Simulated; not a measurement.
# Calculated ¹⁷O NMR of the central transition for SiO2 at a changed volume

Cell: a computed structure from the Materials Project (it need not be an observed phase), relaxed with PBE at fixed cell and then changed (volume scaled by 1.03).

Space group P2_1 (No. 4); a = 4.9796, b = 8.2607, c = 5.0546 Å, β = 118.37°.

```
site  Wyckoff  site symmetry       x       y       z
 Si1       2a              1  0.5735  0.9380  0.3444
 Si2       2a              1  0.7540  0.5634  0.3104
  O5       2a              1  0.4470  0.9437  0.5909
  O6       2a              1  0.6493  0.7507  0.3047
  O7       2a              1  0.1199  0.5503  0.5465
  O8       2a              1  0.6964  0.5089  0.9753
```

One atom of each set is listed.

All values are calculated (DFT, PBE, plane waves and PAW (field gradients read without the response of the frozen cores, which leaves them typically 4 to 6 % off), scalar-relativistic, 420 eV cutoff, Γ-centred 5×3×5 k-points, Fermi–Dirac smearing 0.02 eV), not measured.

¹⁷O has I = 5/2 and Q = -25.58 mb (Pyykkö 2018); at 28.2 T its Larmor frequency is ν₀ = 162.8 MHz. Only the quadrupole interaction is simulated: positions count from each site's isotropic chemical shift, and J coupling is left out, as are shift anisotropy and dipolar coupling, which fast spinning averages.

Simulated pattern of one O site (fast magic-angle spinning, Gaussian broadening 0.08 kHz):

offset (kHz), height and a bar:
```
   -4.713          0 
   -4.525          3 #
   -4.337          5 ##
   -4.149          5 ##
   -3.960          5 ##
   -3.772          5 ##
   -3.584          6 ##
   -3.396          6 ##
   -3.208          6 ##
   -3.020          7 ##
   -2.831         74 ######################
   -2.643         57 #################
   -2.455         43 #############
   -2.267         38 ############
   -2.079         36 ###########
   -1.891         36 ###########
   -1.703         36 ###########
   -1.514         37 ###########
   -1.326         40 ############
   -1.138         46 ##############
   -0.950         57 #################
   -0.762        100 ##############################
   -0.574         39 ############
   -0.386          0
```

(1) Which |C_Q| and η does the pattern imply?

## Answers

(1) The pattern spans 3.95 kHz before broadening and its centre of gravity is at -1.82 kHz, which fixes P_Q; the places of the horns and steps fix η. That gives P_Q = 7.03 MHz, |C_Q| = 7.03 MHz and η = 0.04, the values that the calculation gives site O6 (2 Si at 1.63 Å, angle 173°). The other sites have |C_Q| = 6.17, 6.41, 6.22 MHz. The sign of C_Q can't be read from the pattern.

At O6 V_zz points along the line of its two bonds (within 1°).

The atoms aren't relaxed in the changed cell (largest force 0.3 eV/Å).

The run took 16 s of wall time (16 s of CPU time) and 0.51 GiB at its peak, on 1 thread of Intel Xeon Platinum 8488C (Sapphire Rapids) (x86_64; 16 cores open to the job, memory cap 3.0 GiB, no GPU), a shared host with a load of 0.2 a core.
